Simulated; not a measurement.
The calculation used an electronic-structure code, DFT PBE, scalar-relativistic, plane waves, PAW. All cells share a 420 eV cutoff and Γ-centred k meshes spaced at most about 0.3 Å⁻¹ (about 0.25 or finer for metals, 2π included). No spin polarisation.

Temperature and zero-point effects are left out.

Two forms of LaO4 were relaxed alike.

A.

```cif
data_structure
_symmetry_space_group_name_H-M 'I4/m'
_symmetry_Int_Tables_number 87
_cell_length_a 6.3945
_cell_length_b 6.3945
_cell_length_c 3.3283
_cell_angle_alpha 90.000
_cell_angle_beta 90.000
_cell_angle_gamma 90.000
_cell_volume 136.09
loop_
_atom_site_label
_atom_site_type_symbol
_atom_site_symmetry_multiplicity
_atom_site_Wyckoff_symbol
_atom_site_fract_x
_atom_site_fract_y
_atom_site_fract_z
_atom_site_occupancy
La1 La 2 a 0.00000 0.00000 0.00000 1
O1 O 8 h 0.23203 0.70109 0.00000 1
```

B.

```cif
data_structure
_symmetry_space_group_name_H-M 'P6/mmm'
_symmetry_Int_Tables_number 191
_cell_length_a 4.2267
_cell_length_b 4.2267
_cell_length_c 3.8440
_cell_angle_alpha 90.000
_cell_angle_beta 90.000
_cell_angle_gamma 120.000
_cell_volume 59.47
loop_
_atom_site_label
_atom_site_type_symbol
_atom_site_symmetry_multiplicity
_atom_site_Wyckoff_symbol
_atom_site_fract_x
_atom_site_fract_y
_atom_site_fract_z
_atom_site_occupancy
La1 La 1 b 0.00000 0.00000 0.50000 1
O1 O 4 h 0.33333 0.66667 0.18162 1
```

Problem. Which would you expect to be lower, and how large is the difference?

Solution. B is lower, by 176 meV/atom. A has space group I4/m (No. 87), 13.6 Å³/atom and no gap on its mesh; B has space group P6/mmm (No. 191), 11.9 Å³/atom and no gap. Counting O atoms around La (those within 1.25 times the shortest such distance or 1.15 times the sum of covalent radii; a plus sign parts nearer from farther groups), A has La 4+8 and B has La 12. B holds O–O pairs (shortest 1.40 Å, as in peroxide); in A the shortest O–O distance is 1.79 Å, near bonding range too. The denser one is the lower, and pressure would at first widen the difference. In A, La has 4 O at 2.42 Å and 8 O at 2.71 Å; O is surrounded by 2 O at 1.79 Å, 1 La at 2.42 Å and 2 La at 2.71 Å. In B, around La lie 12 O at 2.73 Å; O is surrounded by 1 O at 1.40 Å, 4 O at 2.44–2.45 Å and 3 La at 2.73 Å. Both come from invented guesses.

In I4/m, P6/mmm an odd number of electrons in the primitive cell allows no gap without spin; a larger cell or a magnetic state could open one. A magnetic state wasn't ruled out in cells without spin, among them I4/m, P6/mmm. Cells relaxed within their symmetry can be saddle points.

The preference for B probably reflects O–O bonding more than La–O bonding, since A has the shortest La–O contacts (2.42 Å) and still lies 176 meV/atom higher. In B the oxygen forms discrete dumbbells. With lanthanum as La³⁺, three electrons are shared between two O₂ units, which places them formally between superoxide and peroxide, and the 1.40 Å bond fits that count. The O₂ π* levels are then not quite full, which accounts for the missing gap without any need for La d carriers.

In A the oxygen atoms instead form zigzag chains along c with equal spacings of 1.79 Å, too long for a normal O–O single bond. The mirror planes through the atoms forbid alternation of short and long links, so A probably pays for bonding spread evenly along the chain, and pairing into O₂ units would be a natural way for it to lower its energy. The ordering of these two forms doesn't show that LaO₄ would survive against decomposition into La₂O₃ and oxygen.
